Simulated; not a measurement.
Computed with DFT PBE, scalar-relativistic, plane waves, PAW. Settings: cutoff 420 eV, Γ-centred meshes spaced at most about 0.3 Å⁻¹, and about 0.25 Å⁻¹ or finer for metals (2π included), Gaussian smearing. Spin is collinear.

Temperature and zero-point effects are left out.

**Question.** Order these relaxed structures of CsLiCr₂Te₂S₃ by energy, lowest first, with the energy over the lowest of them.
A. (parallel moments up to 2.7 μB) Space group P3m1 (No. 156), trigonal, a = 3.604 Å, c = 19.067 Å. Cs has 3 S at 3.38 Å, 6 Cs at 3.60 Å and 3 Te at 3.77 Å; Li has 6 S at 2.63–2.66 Å; Cr on its first site is surrounded by 3 S at 2.40 Å and 3 Te at 2.74 Å; Te on its first site is surrounded by 6 Te at 3.60 Å and 3 Cs at 3.77 Å; S on its first site has 3 Cr at 2.45 Å and 3 Li at 2.63 Å; 4 more sites not described.
B. (parallel moments up to 2.8 μB) Space group Pm (No. 6), monoclinic, a = 7.057 Å, b = 3.981 Å, c = 9.084 Å, β = 107.1°. Cs is surrounded by 3 S at 3.44–3.50 Å, 3 Te at 3.93–4.13 Å, 2 Cs at 3.98 Å and 1 Cr at 4.03 Å; Li is surrounded by 3 S at 2.21–2.30 Å, 1 S at 2.63 Å, 3 Cr at 2.81–2.88 Å and 2 Te at 2.89 Å; Cr on its first site has 5 S at 2.47–2.63 Å, 1 Te at 2.79 Å, 2 Li at 2.81 Å, 4 Cr at 3.79–3.98 Å, 2 Te at 3.89–3.95 Å and 1 Cs at 4.03 Å; Te on its first site has 3 Cr at 2.76–2.79 Å, 2 S at 3.48 Å, 3 Te at 3.78–3.98 Å, 2 Cs at 3.93–4.13 Å and 4 S at 4.09–4.19 Å; S on its first site is surrounded by 2 Li at 2.21 Å, 1 Te at 2.48 Å, 1 Cr at 2.51 Å, 2 S at 3.30 Å and 1 Cs at 3.50 Å; 4 more sites not described.

**Answer.** A (0 meV/atom), B (11 meV/atom). Counting S or Te atoms around Cr, Cs and Li (for each partner element, those within 1.25 times its shortest distance or 1.15 times the sum of covalent radii, where it is the nearest in units of that sum or under 1.3): A has Cs 6, Li 6, Cr 6; B has Cs 6, Li 6, Cr 6. Both come from invented guesses. The lowest form computed isn't among them: it has space group P1 (No. 1), 24.1 Å³/atom and lies 17 meV/atom below the best shown.

For metals, differences of a few meV/atom aren't resolved. Weakly bound directions are ill-defined at this level, which has no dispersion term (P3m1), and this can change margins and order among such cells. Spin–orbit coupling, which can matter for Te, is left out. No Hubbard U is applied to the 3d shell of Cr. The magnetic state reached may not be the lowest. Cells relaxed within their symmetry can be saddle points. Some types were kept out of the candidates beforehand, so the set may lack a known form.
